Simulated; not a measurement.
The calculation used DFT PBE, scalar-relativistic, plane waves, PAW. Settings: cutoff 420 eV, Γ-centred meshes spaced at most about 0.3 Å⁻¹, and about 0.25 Å⁻¹ or finer for metals (2π included), Gaussian smearing. No spin polarisation.

All energies are static (0 K, no zero-point motion).

Two forms of Na₃ScTlP₃ were relaxed alike.

A.

```cif
data_structure
_symmetry_space_group_name_H-M 'P4mm'
_symmetry_Int_Tables_number 99
_cell_length_a 5.3464
_cell_length_b 5.3464
_cell_length_c 8.3511
_cell_angle_alpha 90.000
_cell_angle_beta 90.000
_cell_angle_gamma 90.000
_cell_volume 238.71
loop_
_atom_site_label
_atom_site_type_symbol
_atom_site_symmetry_multiplicity
_atom_site_Wyckoff_symbol
_atom_site_fract_x
_atom_site_fract_y
_atom_site_fract_z
_atom_site_occupancy
Na1 Na 2 c 0.00000 0.50000 0.93761 1
Na2 Na 1 a 0.00000 0.00000 0.30503 1
Sc1 Sc 1 a 0.00000 0.00000 0.67876 1
Tl1 Tl 1 b 0.50000 0.50000 0.55349 1
P1 P 2 c 0.00000 0.50000 0.56943 1
P2 P 1 a 0.00000 0.00000 0.97602 1
```

B.

```cif
data_structure
_symmetry_space_group_name_H-M 'R3m:H'
_symmetry_Int_Tables_number 160
_cell_length_a 6.6330
_cell_length_b 6.6330
_cell_length_c 15.1224
_cell_angle_alpha 90.000
_cell_angle_beta 90.000
_cell_angle_gamma 120.000
_cell_volume 576.19
loop_
_atom_site_label
_atom_site_type_symbol
_atom_site_symmetry_multiplicity
_atom_site_Wyckoff_symbol
_atom_site_fract_x
_atom_site_fract_y
_atom_site_fract_z
_atom_site_occupancy
Na1 Na 9 b 0.16242 0.83758 0.04831 1
Sc1 Sc 3 a 0.33333 0.66667 0.26421 1
Tl1 Tl 3 a 0.33333 0.66667 0.50799 1
P1 P 9 b 0.11682 0.88318 0.23184 1
```

Question: Which is lower in energy, and by how much?

Answer: A is lower, by 155 meV/atom. A has space group P4mm (No. 99), 29.8 Å³/atom and no gap on its mesh; B has space group R3m (No. 160), 24.0 Å³/atom and no gap. Counting P atoms around Na, Sc and Tl (those within 1.25 times the shortest such distance or 1.15 times the sum of covalent radii; a plus sign parts nearer from farther groups; the shortest distance is added where it is long for a bond; a slash parts the counts of unlike sites), A has Na 1/2+1, Sc 1+4, Tl 4 and B has Na 3, Sc 3, Tl 6 from 3.5 Å. B holds P–P units of three or more atoms (shortest 2.32 Å); in A the shortest P–P distance is 3.78 Å. The lower one is the more open, so pressure narrows the difference. Both come from invented guesses. The lowest form computed isn't among them: it has space group Cm (No. 8), 30.5 Å³/atom and lies 8 meV/atom below the best shown.

These runs have no spin–orbit coupling, which can matter for Tl. Cells relaxed within their symmetry can be saddle points. Some types were kept out of the candidates beforehand, so the set may lack a known form.
